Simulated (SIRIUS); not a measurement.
CuO:

```xyz
2
Lattice="0.0000 2.3273 2.3273 2.3273 0.0000 2.3273 2.3273 2.3273 0.0000" Properties=species:S:1:pos:R:3 pbc="T T T"
Cu    0.0000    0.0000    0.0000
O     1.1636    1.1636    1.1636
```

Measurements of this composition are mostly on another form, of space group No. 15.

Base run:

| Item | Value |
| --- | --- |
| Program | SIRIUS 7.12.0 |
| Functional | PBE |
| Potentials or basis | PseudoDojo 0.4.1 PBE standard (scalar relativistic) |
| Cutoff | 1254 eV |
| Density cutoff | 5016 eV |
| k mesh | 10 × 10 × 10 |
| Occupations | fermi-dirac, width 0.05 eV |
| Spin | no spin polarisation |
| Hubbard terms | Cu d U = 8 eV |

Its results: band gap on the k mesh none (metal or under the smearing width); pressure -4.5 GPa.

**Question.** The run is repeated on the same cell with these changes: hubbard terms from Cu d U = 8 eV to none; hubbard projectors from orthogonalised atomic orbitals to none; start of the occupations from the program's own to none. What comes out?

**Answer.** Band gap on the k mesh none (metal or under the smearing width); pressure -9.8 GPa.

Caveats: an odd number of electrons without spin polarisation forces a metal; a magnetic or distorted state may lie lower; the run has no spin polarisation; U without spin polarisation on a metal has little footing (some runs); semilocal functionals often make such compounds metallic where correlation or magnetic order opens a gap, which also shifts bond lengths (some runs).

Wall time of the runs with 2 atoms in the input: PBE single point, 49 s; PBE+U single point, 65 s. They ran on one thread of AMD EPYC 7R32 (Zen 2). The times give a sense of scale, and aren't a controlled comparison. The hosts were shared with other jobs, which can slow a run.
